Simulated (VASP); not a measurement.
# BeTe: single point with PBEsol

BeTe, a slab with vacuum:

```
CELL_PARAMETERS angstrom
-3.85646 0.00000 0.00000
-1.87391 3.25136 0.00000
0.00000 0.00000 -18.93483
ATOMIC_POSITIONS crystal
Be 0.69215 0.70196 0.85867
Be 0.34225 0.40468 0.68797
Be 0.89955 0.06099 0.52769
Te 0.71909 0.70658 0.97952
Te 0.34705 0.40204 0.81023
Te 0.97136 0.10034 0.64988
```

The cell was built by a generator and needn't be a form met in nature.

```
Program                : VASP 6.6.1
Task                   : single point
Functional             : PBEsol
Potentials or basis    : VASP PAW PBE potentials, release 64 (Be, Te)
Cutoff                 : 520 eV
k mesh                 : 4 × 4 × 1
Occupations            : methfessel-paxton, width 0.15 eV
Spin                   : no spin polarisation
Dipole correction      : no
Further INCAR settings : ALGO = Normal; EDIFF = 1e-06; NBANDS = 21
```

```
Largest force          : 1.324 eV/Å
Band gap on the k mesh : none (metal or under the smearing width)
```

Forces on the atoms (eV/Å):
```
Be  -0.303  0.575  0.301
Be   0.841  0.694 -0.333
Be  -0.061  0.004  0.393
Te   0.060  0.026 -0.557
Te   0.313 -0.586 -0.527
Te  -0.850 -0.712  0.723
```

Levels at points of the mesh, in eV from the Fermi level:
| k point | band 10 | band 11 | band 12 | band 13 | band 14 | band 15 |
| --- | --- | --- | --- | --- | --- | --- |
| (0.00, 0.00, 0.00) | -0.65 | -0.15 | 1.28 | 1.42 | 2.84 | 3.22 |
| (0.50, 0.00, 0.00) | -1.86 | -1.70 | 0.11 | 0.53 | 0.55 | 2.20 |
| (0.00, 0.50, 0.00) | -2.29 | -1.57 | 0.11 | 0.16 | 0.71 | 1.56 |
| (0.50, 0.50, 0.00) | -1.95 | -1.63 | -0.04 | 0.33 | 0.80 | 1.83 |

Wall time 60 s on 1 thread of Intel(R) Xeon(R) Platinum 8488C (Sapphire Rapids), with other jobs on the host, peak memory 0.33 GiB.

Caveat: the k mesh is coarse (spacing up to 0.48 Å⁻¹), so the values aren't converged; the PAW data sets were made with another functional, which shifts forces and pressure a little. Spin-orbit coupling is left out, which matters for the levels of Te.
